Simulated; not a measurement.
All numbers below come from DFT PBE, scalar-relativistic, plane waves, PAW. All cells share a 420 eV cutoff and Γ-centred k meshes spaced about 0.3 Å⁻¹ or finer (0.25 for metals, 2π included). No spin polarisation in the final relaxations.

All energies are static (0 K, no zero-point motion). All come from trial cells, and lower structures may exist.

Question: Order these relaxed structures of Ca4Si3N by energy, lowest first, with the energy over the lowest of them.
A.

```
CELL_PARAMETERS angstrom
3.49623 0.00000 0.00000
-1.74811 3.02782 0.00000
0.00000 0.00000 17.07627
ATOMIC_POSITIONS crystal
Ca 0.66667 0.33333 0.92377
Ca 0.33333 0.66667 0.07623
Ca 0.33333 0.66667 0.36419
Ca 0.66667 0.33333 0.63581
Si 0.00000 0.00000 0.50000
Si 0.66667 0.33333 0.22798
Si 0.33333 0.66667 0.77202
N 0.00000 0.00000 0.00000
```

B.

```
CELL_PARAMETERS angstrom
3.80178 0.00000 0.00000
0.00000 10.20196 0.00000
0.00000 0.00000 4.63665
ATOMIC_POSITIONS crystal
Ca 0.00000 0.29092 0.76008
Ca 0.50000 0.00000 0.75566
Ca 0.00000 0.70908 0.76008
Ca 0.50000 0.50000 0.33580
Si 0.50000 0.17940 0.25752
Si 0.00000 0.00000 0.25355
Si 0.50000 0.82060 0.25752
N 0.00000 0.50000 0.61980
```

C.

```
CELL_PARAMETERS angstrom
4.98469 0.00000 0.00000
0.00000 4.98469 0.00000
0.00000 0.00000 7.42091
ATOMIC_POSITIONS crystal
Ca 0.50000 0.00000 0.97323
Ca 0.50000 0.00000 0.45350
Ca 0.00000 0.50000 0.97323
Ca 0.00000 0.50000 0.45350
Si 0.50000 0.50000 0.72014
Si 0.00000 0.00000 0.19609
Si 0.00000 0.00000 0.73728
N 0.50000 0.50000 0.49303
```

D.

```
CELL_PARAMETERS angstrom
3.74806 0.00000 0.00000
0.00000 4.44411 0.00000
0.00000 0.00000 10.27898
ATOMIC_POSITIONS crystal
Ca 0.50000 0.50000 0.86114
Ca 0.00000 0.50000 0.12631
Ca 0.00000 0.00000 0.66607
Ca 0.50000 0.00000 0.35943
Si 0.00000 0.50000 0.43221
Si 0.50000 0.50000 0.57902
Si 0.50000 0.00000 0.03592
N 0.00000 0.00000 0.93990
```

Answer: C (0 meV/atom), B (36 meV/atom), D (103 meV/atom), A (228 meV/atom). Forms: C P4mm; B Pmm2; D Pmm2; A P-3m1. Counting Ca or Si atoms around N (for each partner element, those within 1.25 times its shortest distance or 1.15 times the sum of covalent radii, where it is the nearest in units of that sum or under 1.3): C has N 5; B has N 4; D has N 9; A has N 6. D holds Si–Si chains (shortest 2.41 Å) (bonds between like non-metal atoms; other contacts aren't counted).

Cells relaxed within their symmetry can be saddle points. Some candidate types were left out of the draw beforehand, so a known form may be missing.

Run times: 8 of the runs behind this (inputs of 8 atoms; 2 unconverged or failed) lasted 57 s to 4.6 min of wall time each (median 2 min), on one thread of Intel Xeon Platinum 8259CL (Skylake/Cascade Lake). Launch command: `dft run input.yaml --threads 1 --pin off --max-ram 2560MiB --backend cpu --events-out ev --progress --plain --runs-dir out`. The hosts were shared with other jobs. The program was a development build.
